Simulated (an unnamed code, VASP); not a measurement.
## Si27C26Se (Se_C): VASP beside the unnamed code

Wanted: the spread between two codes on one cell, functional and k mesh. The cell is taken from a series of runs on this material, whose earlier steps may have relaxed, scaled, displaced or heated it; both programs get it as it stands.

Calculated with the unnamed code; plane waves, with VASP 6.6.1 beside it; r2SCAN.

### Step 1. Starting point

The cell holds 54 atoms: 27 Si, 26 C and 1 Se. Cell: a = 9.242 Å, b = 9.242 Å, c = 9.242 Å, α = 60.0°, β = 60.0°, γ = 60.0°. It derives from SiC (SiC (F-43m)). Nearest the centre at fractional (0.417, 0.417, 0.417): Se54 at 0.07 Å, Si17 at 2.19 Å, Si15 at 2.21 Å, Si23 at 2.28 Å, Si14 at 2.39 Å, C42 at 3.10 Å, C35 at 3.11 Å, C33 at 3.11 Å. The cell carries charge −1.

Structure file:

```xyz
54
Lattice="0.0000 6.5349 6.5349 6.5349 0.0000 6.5349 6.5349 6.5349 0.0000" Properties=species:S:1:pos:R:3 pbc="T T T"
Si    6.5304    0.0080    6.5323
Si    2.1877    2.1805    0.0097
Si   10.8898    4.3657    6.5291
Si    2.1880    0.0201    2.1694
Si    4.3171    2.2003    2.1894
Si    6.5365   10.8984    8.7037
Si    4.3550    0.0048    4.3551
Si    6.5364    8.7145   10.8879
Si    8.7209    4.3680    4.3575
Si    6.5334    2.1879    8.7116
Si    2.1993    4.3341    2.1961
Si   10.8899    6.5455    8.7008
Si    2.1994    2.2069    4.3237
Si    4.0611    4.0697    4.0591
Si    6.7185    6.7250    4.1782
Si   10.8901    8.7120    6.5347
Si    6.7185    4.1886    6.7146
Si    8.7183    6.5427    6.5322
Si    6.5293    4.3646   10.8888
Si    8.7027    6.5477   10.8861
Si   10.8919    8.7327   10.8899
Si    8.7030   10.8969    6.5369
Si    4.1355    6.7688    6.7583
Si    6.5356    8.7266    6.5343
Si    4.3573    4.3658    8.7216
Si    6.5356    6.5448    8.7158
Si    8.7083    8.7206    8.7099
C     1.0798    1.0969    1.0861
C     3.2695    3.2850    1.0630
C     5.4454    5.4532    1.0883
C     3.2696    1.0737    3.2742
C     5.4817    3.2457    3.2351
C     7.6473    5.4491    3.2435
C     5.4454    1.0990    5.4426
C     7.6471    3.2542    5.4387
C     9.8039    5.4556    5.4449
C     1.0632    3.2771    3.2662
C     3.2359    5.4945    3.2353
C     5.4375    7.6543    3.2452
C     3.2361    3.2462    5.4839
C     7.6508    7.6596    5.4475
C     5.4376    3.2563    7.6432
C     7.6508    5.4578    7.6491
C     9.8039    7.6328    7.6218
C     1.0900    5.4543    5.4436
C     3.2421    7.6596    5.4235
C     5.4464    9.8114    5.4456
C     3.2425    5.4340    7.6486
C     5.4596    7.6620    7.6514
C     7.6217    9.8138    7.6218
C     5.4465    5.4563    9.8007
C     7.6215    7.6326    9.8031
C     9.8012    9.8115    9.8006
Se    5.3856    5.4296    5.4190
```

### Step 2. The unnamed code: single point, r2SCAN

The unnamed code runs on its PAW soft_1 files.

With cell and atoms fixed, the geometry can't cause a difference; cores, projectors, grids and the points listed under the comparison can.

Contents of input.yaml:

```yaml
crystal:
  checkpoint: "../qm1_M1.relax.run"
  host: checkpoint
total_charge: -1
basis:
  ecutwfc: 500
  xc_grid: 2
hamiltonian:
  xc: r2scan
  pseudopotentials: { kind: paw, paw: { folder: soft_1 } }
kpoints:
  mp_grid: { grid: [2, 2, 2], shift: [0.5, 0.5, 0.5] }
magnetization:
  spin_polarized: true
  initial_magnetization: 1
  spin_locking: { lock_magnetization: hard }
scf:
  occupations: { method: fixed }
  max_iter: 60
output:
  forces: true
  eigenvalues: true
  charged_corrections:
    epsilon: 7.06
    static_epsilon: 10.43
    defect_position: [0.416667, 0.416667, 0.416667]
  eigenstates: { localisation: true }
  populations: true
  efg: {}
  band_densities: [{ bands: [v1, v1] }, { bands: [c1, c1] }]
  write_density: true
  write_potential: true
  volumetric_format: npy
  elf: true
checkpoint:
  read: "../qm1_M1.relax.run"
  write: "../qm1_M1.point.run"
  compress: false
  write_wavefunctions: false
  write_every: 100000
```

The run is started by

```bash
$ dft run input.yaml --threads 4 --pin off --max-ram 7536MiB --backend cpu --events-out ev --progress --plain --runs-dir out
```

Numbers of over 12 decimals in the logs are rounded to 6 here.

Output:

```text
Warning: This run holds its total moment fixed (magnetization.spin_locking.lock_magnetization: hard) and mixes its density by anderson or broyden (scf.mixing.algorithm, typed or taken by auto). Slabs with a fixed moment have converged under broyden above another state at the same moment, at the default mixing steps and at smaller ones, and under scf.lower_state_search: standard, light or off a state that such a mixer [...]
crystal.checkpoint: the structure is that of <dir>, a `relax` run, at its step 14: its result, under r2scan at a charge of -1 e; 54 atoms read, 0 with a starting moment; crystal.structure_sha256 for this input is
Engine: dft, aarch64-unknown-linux-gnu
Pseudopotentials: kind: paw
Pseudopotential: Si, paw, valence charge 4, recommended cutoff 500 eV (meta_gga), soft_1/Si.paw
Pseudopotential: C, paw, valence charge 4, recommended cutoff 500 eV (meta_gga), soft_1/C.paw
Pseudopotential: Se, paw, valence charge 16, recommended cutoff 500 eV (meta_gga), soft_1/Se.paw
Functional definition: r2SCAN
  parameter k0 = 0.174
  parameter k1 = 0.065
  parameter a1 = 4.9479
  exchange = r2scan_x(k0 = k0, k1 = k1, a1 = a1)
  correlation = r2scan_c
Crystal: 54 atoms, lattice volume = 558.142 Å³
Basis set: ecut = 500 eV, 14163 PW (Γ), exchange–correlation on 144×144×144 points (8 copies of the dense FFT grid, shifted against one another)
Bands: 169, of which v1, the nominal top of the filled ones, is band 115 counted from 1 (114 counted from 0)
Symmetry: 1 space group operations
Space group: P1 (ITA 1), of the structure as read, at distance tolerance 8.2e-5 Å
Magnetic group: BNS 1.1 (UNI 1), of the structure as read, at distance tolerance 8.2e-5 Å
k-points: 4 of 8 (time reversal used)
Non-local potential: Si, projectors of the file, l = 0: 2, l = 1: 2, l = 2: 1
Non-local potential: C, projectors of the file, l = 0: 2, l = 1: 2, l = 2: 1
Non-local potential: Se, projectors of the file, l = 0: 2, l = 1: 2, l = 2: 3, l = 3: 1
PAW form: soft (Blöchl's): semilocal exchange-correlation on the pseudo side does not see the compensation charge
PAW frozen core: Si, regenerated for the run's functional (the file was generated under x = pbe(κ = 0.804, μ = 0.219515), c = pbe(β = 0.066725))
PAW frozen core: C, regenerated for the run's functional (the file was generated under x = pbe(κ = 0.804, μ = 0.219515), c = pbe(β = 0.066725))
PAW frozen core: Se, regenerated for the run's functional (the file was generated under x = pbe(κ = 0.804, μ = 0.219515), c = pbe(β = 0.066725))
PAW one-centre angular grid: Si, 302 points (default); XC on 160 Gauss nodes
PAW one-centre angular grid: C, 302 points (default); XC on 219 of its mesh's 2255 points in the sphere
PAW one-centre angular grid: Se, 590 points (default); XC on 160 Gauss nodes
Initial density: read from a saved state, or passed on in memory by an earlier SCF of this step, an earlier step, the calling program or the single point that the run made first
Stability of the state it starts from, as read at its close in the collinear treatment: not read, because the mixer in use, unlike msr1, does not test its closes by its own steps (another_mixer); its run was given moments
Starting moments: Σ|m| = 1 μB on 54 of 54 sites; this step starts from the density that it was given
Initial wavefunctions: those read from a saved state, or passed on in memory by an earlier step or the calling program
Functional: x = r2scan, c = r2scan; τ floored in thin density (d = 2e-4 eV/Å³)
SCF iter   1: F=—  HF=-29275.197628 eV  |F-HF|=—  |Δ(HF+E_count)|=         —  Δρ=1.12e-6 (↑1.09e-6 ↓1.12e-6)  dr2=2.08e-8  dr2_τ=6.80e-11  dr2_m=6.97e-12  M=1.000 μB ∫|m|=1.076 μB  β_m=1.20  ethr=2.87e-11  ⟨swp⟩=3.0  Hψ=3178  notcnv=0
preconditioner: auto → Resta (q_TF=auto, 2.352 Å⁻¹)  ε∞=4.3  [insulator: Δε(μ)=0.015 eV  Ē_g=12.799 eV  n_scr=112 (ndim 8)  ℏωp=23.3 eV  f_vac=0.000  ε∞_Penn≈4.3]
spin=Collinear: Resta preconditioning applied to the charge; magnetization (m = ρ↑ − ρ↓) channel mixes plain (no charge-response kernel on spin).
SCF iter   2: F=-29275.197628 eV  HF=-29275.197628 eV  |F-HF|=3.03e-9  |Δ(HF+E_count)|=   2.33e-9  Δρ=8.24e-7 (↑8.24e-7 ↓8.21e-7)  dr2=1.16e-8  dr2_τ=3.97e-11  dr2_m=4.91e-13  M=1.000 μB ∫|m|=1.076 μB  ethr=9.06e-12  ⟨swp⟩=7.0  Hψ=6313  notcnv=0
SCF 1 converged in 2 iterations: F = -29275.197628 eV  dr2 = 1.16e-8
[...]
no potential alignment in this run, which stands beside a crystal: run the host's input off dft write-host-input, and read the two finished runs by dft place-levels (neither reads a slab, a wire or a sheet, whose cell leaves a vacuum)
--- Band table (eV; the first three rows and the last of 8) ---
  k-point 0 ↑: bands = [... 111 lower, 9.5291, 9.5379, 11.4205, 12.1176, 12.3790, 12.6796, 13.0612, 13.1434, ... 50 higher]
  k-point 1 ↑: bands = [... 111 lower, 9.2247, 9.4304, 11.3621, 12.3635, 12.8082, 13.1836, 13.5555, 13.6743, ... 50 higher]
  k-point 2 ↑: bands = [... 111 lower, 9.2247, 9.4303, 11.3622, 12.3632, 12.8089, 13.1845, 13.5553, 13.6737, ... 50 higher]
  k-point 3 ↓: bands = [... 111 lower, 9.2477, 9.4359, 11.6476, 12.7495, 13.0348, 13.3457, 13.6467, 13.7306, ... 50 higher]
--- Löwdin populations: 54 sites ---
  site symbol       q [e]    m [muB]
     0     Si      2.9732     0.0071
     1      C      4.9907     0.0007
     2     Si      2.9820     0.0286
     3      C      4.9884     0.0192
     4     Si      2.9684     0.0091
     5      C      4.9900     0.0029
     6     Si      2.9822     0.0286
     7      C      4.9882     0.0193
     8     Si      2.9929     0.0450
     9      C      5.0008     0.0280
    10     Si      2.9607     0.0079
    11      C      4.9939     0.0128
    12     Si      2.9684     0.0091
    13      C      4.9900     0.0029
    14     Si      2.9606     0.0079
    15      C      4.9940     0.0129
    16     Si      2.9649     0.0058
    17      C      4.9896     0.0044
    18     Si      2.9757     0.0158
    19      C      4.9903     0.0198
    20     Si      2.9894     0.0350
    21      C      5.0002     0.0273
    22     Si      2.9596     0.0070
    23      C      4.9901     0.0037
[...]
46     Si      2.9655     0.0061
    47      C      4.9838     0.0036
    48     Si      2.9632     0.0079
    49      C      4.9906     0.0047
    50     Si      2.9655     0.0061
    51      C      4.9838     0.0036
    52     Si      2.9626     0.0001
    53      C      4.9842     0.0010
  spilling = 0.011437 (of n_electrons = 229.000000)
--- Band densities, each state counted as filled ---
  window                                       electrons  max residual (eV)  cut levels
  bands: [v1, v1]                    1.000000 + 1.000000             2.6e-5           0
  bands: [c1, c1]                    1.000000 + 1.000000             3.2e-5           0
```

Wall time 58 s (4 threads of Arm Neoverse V1, shared host); peak memory 2.8 GiB.

### Step 3. VASP: single point, r2SCAN

The same cell, functional and mesh now go to VASP, with its own data sets.

Lines of VASP's logs that name or quote its potential files are left out.

Contents of INCAR:

```
SYSTEM = Si27C26Se
PREC = Accurate
ENCUT = 580
EDIFF = 1E-06
NELM = 200
ISMEAR = 0
SIGMA = 0.01
LREAL = Auto
ALGO = Normal
METAGGA = R2SCAN
LASPH = .TRUE.
NELECT = 219
NBANDS = 152
ISPIN = 2
MAGMOM = 0 0.01 0 0.01 0.01 0 0 0 0 0 0.01 0 0.01 0.03 0 0 0 0 0 0 0 0 0.01 0 0 0 0 0 0.01 0 0.01 0.02 0.01 0 0.01 0 0.01 0.02 0 0.02 0.01 0 0.01 0 0 0.01 0 0.01 0.01 0 0 0 0 0.01
LORBIT = 11
LWAVE = .FALSE.
LCHARG = .FALSE.
ISIF = 2
ISYM = 0
NUPDOWN = 1
GGA_COMPAT = .FALSE.
LMIXTAU = .TRUE.
KPAR = 4
```

Contents of POSCAR:

```
Si27C26Se
1.0
    0.0000000000      6.5348887282      6.5348887282
    6.5348887282      0.0000000000      6.5348887282
    6.5348887282      6.5348887282      0.0000000000
Si C Se
27 26 1
Direct
    0.0007515102      0.9988463810      0.0004711127
    0.0001869848      0.0012947858      0.3334763702
    0.0003816830      0.9987314728      0.6676829666
    0.0001251399      0.3318540991      0.0029574551
    0.0055516354      0.3294765804      0.3311438338
    0.9996856317      0.3321954625      0.6680463986
    0.0003692958      0.6660680814      0.0003617705
    0.9997081781      0.6664056493      0.3338292047
    0.0003469932      0.6664610393      0.6680601056
    0.3340561971      0.9990285482      0.0007492811
    0.3313605372      0.0046904756      0.3318610410
    0.3333203331      0.9981221868      0.6683087170
    0.3313919319      0.3302379013      0.0063176739
    0.3112299319      0.3099104017      0.3115329451
    0.3201841587      0.3191876649      0.7089059916
    0.3333300375      0.6666465949      0.9998154868
    0.3201781962      0.7073153968      0.3207850649
    0.3333302803      0.6662595933      0.6678588309
    0.6675036851      0.9987499253      0.0003918629
    0.6680390583      0.9978061057      0.3339152537
    0.6680128781      0.9984143927      0.6683127509
    0.6680179767      0.3322920802      0.9994778544
    0.7185718069      0.3156090009      0.3172201266
    0.6675904883      0.3323252377      0.6677881467
    0.6679645323      0.6666594263      0.0001101377
    0.6675707198      0.6661659160      0.3339497470
    0.6673621070      0.6654672335      0.6671126803
    0.0844117933      0.0817914953      0.0834417568
    0.0825171862      0.0801411489      0.4201707387
    0.0838713961      0.0826675625      0.7506081658
    0.0825053898      0.4185338650      0.0818018653
    0.0764449244      0.4185993769      0.4202332306
    0.0799868517      0.4163516877      0.7538678573
    0.0838714895      0.7489741449      0.0843032223
    0.0800168171      0.7522460022      0.4179500236
    0.0839021676      0.7493060911      0.7509352966
    0.4192957328      0.0805180093      0.0821766273
    0.4203534844      0.0747227710      0.4204466177
    0.4179088783      0.0786875509      0.7533869544
    0.4203575487      0.4188161299      0.0763923854
    0.4174772940      0.4161323012      0.7546337096
    0.4179012046      0.7516986746      0.0803875480
    0.4174586015      0.7530377969      0.4177255649
    0.4170490385      0.7492798143      0.7509552448
    0.7504288342      0.0825825257      0.0842202532
    0.7529564321      0.0769721728      0.4191510009
    0.7506304881      0.0826848613      0.7507564292
    0.7528914178      0.4175379305      0.0786499620
    0.7539400640      0.4169152409      0.4185324555
    0.7508923923      0.4154380541      0.7508683427
    0.7506263856      0.7491245715      0.0843204262
    0.7509081433      0.7492084619      0.4170753944
    0.7506541880      0.7490780178      0.7507466731
    0.4179893025      0.4112514724      0.4128730990
```

Contents of KPOINTS:

```
Points of the shifted mesh
8
Reciprocal
 0.2500000000  0.2500000000  0.2500000000 1
 0.2500000000  0.2500000000  0.7500000000 1
 0.2500000000  0.7500000000  0.2500000000 1
 0.2500000000  0.7500000000  0.7500000000 1
 0.7500000000  0.2500000000  0.2500000000 1
 0.7500000000  0.2500000000  0.7500000000 1
 0.7500000000  0.7500000000  0.2500000000 1
 0.7500000000  0.7500000000  0.7500000000 1
```

The projector-augmented-wave data sets are Si, C and Se (PBE family, release 64).

The run is started by

```bash
$ mpirun -np 8 vasp_std
```

Output:

```text
[banner, memory and clock lines left out]
running    8 mpi-ranks, on    1 nodes
[...]
|                                                                             |
|           W    W    AA    RRRRR   N    N  II  N    N   GGGG   !!!           |
|           W    W   A  A   R    R  NN   N  II  NN   N  G    G  !!!           |
|           W    W  A    A  R    R  N N  N  II  N N  N  G       !!!           |
|           W WW W  AAAAAA  RRRRR   N  N N  II  N  N N  G  GGG   !            |
|           WW  WW  A    A  R   R   N   NN  II  N   NN  G    G                |
|           W    W  A    A  R    R  N    N  II  N    N   GGGG   !!!           |
|                                                                             |
|     For optimal performance we recommend to set                             |
|       NCORE = 2 up to number-of-cores-per-socket                            |
|     NCORE specifies how many cores store one orbital (NPAR=cpu/NCORE).      |
|     This setting can greatly improve the performance of VASP for DFT.       |
[...]
DAV:   5    -0.592287005706E+03   -0.39077E-01   -0.39025E-01  6000   0.142E+00BRMIX: very serious problems
 the old and the new charge density differ
 old charge density:   218.00000 new  219.00000
BRMIX: very serious problems
 the old and the new charge density differ
 old charge density:   218.00000 new  219.00000
BRMIX: very serious problems
 the old and the new charge density differ
 old charge density:   218.00000 new  219.00000
BRMIX: very serious problems
 the old and the new charge density differ
 old charge density:   218.00000 new  219.00000
    0.484E+01
DAV:   6    -0.530244147419E+03    0.62043E+02   -0.14550E+02  5696   0.239E+01    0.285E+01
DAV:   7    -0.503447003619E+03    0.26797E+02   -0.13208E+01  5744   0.882E+00    0.113E+01
DAV:   8    -0.506795345050E+03   -0.33483E+01   -0.13307E+01  5520   0.868E+00    0.654E+00
DAV:   9    -0.509494918278E+03   -0.26996E+01   -0.21959E+00  5440   0.433E+00    0.375E+00
[...]
DAV:  23    -0.510534017568E+03   -0.86665E-05   -0.80135E-05  5712   0.152E-02    0.363E-03
DAV:  24    -0.510534019470E+03   -0.19011E-05   -0.13743E-05  5968   0.682E-03    0.361E-03
DAV:  25    -0.510534019694E+03   -0.22459E-06   -0.16171E-06  3408   0.225E-03
   1 F= -.51053402E+03 E0= -.51053331E+03  d E =-.142223E-02  mag=     1.0000
```

From OUTCAR (step 3):

```text
  FREE ENERGIE OF THE ION-ELECTRON SYSTEM (eV)
  ---------------------------------------------------
  free  energy   TOTEN  =      -510.5340196941 eV

  energy  without entropy=     -510.5325974597  energy(sigma->0) =     -510.53330858

 magnetization (x)
# of ion       s       p       d       tot
------------------------------------------
    1        0.000   0.003   0.000   0.003
    2        0.002   0.006   0.000   0.008
    3        0.000   0.002   0.000   0.003
    4        0.002   0.006   0.000   0.008
    5        0.000   0.005   0.000   0.005
    6        0.001   0.003   0.000   0.004
    7        0.000   0.002   0.000   0.003
    8        0.001   0.003   0.000   0.004
    9        0.001   0.003   0.000   0.003
   10        0.002   0.006   0.000   0.008
   11        0.001   0.004   0.000   0.005
   12        0.001   0.003   0.000   0.004
   13        0.001   0.004   0.000   0.005
[...]
--------------------------------------------------
tot          0.081   0.191   0.003   0.276
```

The run ends at a pressure of 8.61 GPa, with forces up to 0.27 eV/Å.

### Step 4. Differences

Known differences besides the potentials themselves: VASP starts from the moments at which the unnamed code ended; VASP keeps PBE cores, the unnamed code makes them for the functional; fixed occupations in the unnamed code, narrow Gaussian smearing in VASP; the cutoff is 500 eV in the unnamed code and 580 eV in VASP (PREC = Accurate, projectors in real space). Total energies have different zeros and are not compared.

The two programs side by side:

```csv
quantity,unnamed code,VASP,difference
"total moment, fixed by the input (μB)",1.00,1.00,0.00
```

Forces on 7 of the 54 atoms, those with the largest forces and the largest differences (eV/Å; atoms numbered as in POSCAR):

```csv
atom,"unnamed code x, y, z","VASP x, y, z"
Si4,"0.000, 0.000, 0.007","-0.143, 0.006, 0.043"
Si5,"-0.002, 0.000, 0.005","0.138, -0.058, -0.056"
Si11,"0.002, 0.004, 0.001","-0.155, 0.063, -0.100"
Si13,"0.001, -0.005, -0.002","-0.155, -0.103, 0.064"
Si14,"0.000, 0.003, -0.005","0.149, 0.166, 0.158"
Si15,"-0.001, 0.004, 0.002","0.070, 0.083, -0.105"
Si17,"0.003, 0.011, -0.004","0.076, -0.104, 0.079"
```

The forces differ by 52 meV/Å r.m.s., where the r.m.s. force is 0.003 eV/Å in the unnamed code and 0.051 eV/Å in VASP: the atoms lie near their places of rest in the unnamed code, so a percentage would say little (all taken over all components). The cell carries a charge of -1 e against a uniform background, so its pressure also hangs on how the neutralising background is counted, and in a defect's cell a gap may be the spacing between its levels.

### Step 5. Outcome

- r.m.s. force difference (single point, r2SCAN): 52 meV/Å

In words: The r.m.s. force difference is 52 meV/Å (single point, r2SCAN), beyond the 12 meV/Å picked in this series as the mark of a large difference. The data sets hold unlike numbers of valence electrons (229 in the unnamed code and 219 in VASP), so part of the differences may come from the potentials. The single point, r2SCAN pair compares unlike magnetic states, so its differences don't measure the programs. What causes the difference of the single point, r2SCAN pair stays open here. How closely two codes agree says nothing of how well the functional describes the real material.

[Lines on the potential files, build, host, timing and source positions are cut from VASP's logs without a mark.]

[Logs are printed without paths, hosts, clocks, repeated set-up lines and the standing remarks that a program may print on its own settings, such as how far it seeks lower states.]

[Hosts, paths, dates, database ids (printed as entryN), source tags and the programs' standing remarks are cut or masked in the printed files.]

[VASP runs that did not converge can be left out without a line of their own.]
